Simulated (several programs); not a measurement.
InTe (GaSe-type monolayer) from semi-empirical methods to plane-wave DFT

InTe (GaSe-type monolayer), relaxed with r2SCAN in the unnamed code, was computed with several methods. In-plane lattice: a = 4.338 Å, b = 4.338 Å, γ = 120.0°; thickness between the outer nuclei 5.53 Å. In has 1 In at 2.79 Å and 3 Te at 2.86 Å; Te has 3 In at 2.86 Å. The calculation is spin-unpolarised, and the structure need not be a phase that has been made.

```cif
data_structure
_symmetry_space_group_name_H-M 'P 1'
_symmetry_Int_Tables_number 1
_cell_length_a 4.3378
_cell_length_b 4.3378
_cell_length_c 34.1356
_cell_angle_alpha 90.000
_cell_angle_beta 90.000
_cell_angle_gamma 120.000
_cell_volume 556.25
loop_
_atom_site_label
_atom_site_type_symbol
_atom_site_fract_x
_atom_site_fract_y
_atom_site_fract_z
_atom_site_occupancy
In1 In 0.33333 0.66667 0.36313 1
In2 In 0.33333 0.66667 0.28136 1
Te1 Te 0.66667 0.33333 0.40330 1
Te2 Te 0.66667 0.33333 0.24119 1
```
The sheet repeats along a and b alone.

Gaps and times are for a single point on this cell. Times are rough, from shared hosts (Arm Neoverse N1), and each method has its own mesh and cell size. PM6 (MOPAC), PM7 (MOPAC), GFN2-xTB (tblite) treat a cluster of cells at its zone centre, which samples few k points: where these miss a band edge, the gap comes out too large for that reason alone. Gaps from k meshes are read at a limited set of points (mesh, symmetry points, PBE's band edges), so each method's own least gap may be somewhat smaller. xTB and the PM methods were fitted mostly to molecules, and can miss a solid's gap by electronvolts. Minimal bases can be far off for gaps. Times of the plane-wave ladder aren't listed, since it ran on unlike processors and cards. d marks a direct gap, i an indirect one (no mark: not told apart).

| method | kind | gap (eV) | atoms computed | processor time |
| --- | --- | --- | --- | --- |
| PM6 (MOPAC) | semi-empirical | 6.26 | cluster | – |
| PM7 (MOPAC) | semi-empirical | 7.99 | cluster | – |
| GFN2-xTB (tblite) | tight binding | 1.68 | cluster | – |
| PBE/single zeta (GPAW) | small basis | 1.15 i | 4 | – |
| light PBE (260 eV and a coarse mesh) | light plane-wave | 1.44 i | 4 | 14 s |
| PBE+SOC | semilocal | 1.36 d | 4 | – |
| LDA | semilocal | 1.31 i | 4 | – |
| PBE | semilocal | 1.46 i | 4 | – |
| PBE0 | hybrid | 2.79 i | 4 | – |
| HSE06 | hybrid | 2.16 i | 4 | – |
| r2SCANh | hybrid | 2.33 i | 4 | – |
| r2SCAN0 | hybrid | 3.04 i | 4 | – |
| r2SCAN | semilocal | 1.87 i | 4 | – |
| HSE06+SOC | hybrid | 2.01 d | 4 | – |

Against HSE06 (2.16 eV) and with closed or daggered gaps left aside, the nearest gap at the points sampled is that of HSE06+SOC (-0.15 eV) and the farthest that of PM7 (MOPAC) (+5.83 eV). HSE06 is only a yardstick of convenience, and nearness to it can be luck.

Runs without a result: GFN1-xTB (tblite) (single point), GLLB-SC (GPAW) (single point, out of time).

Only the rows marked +SOC include spin-orbit coupling.
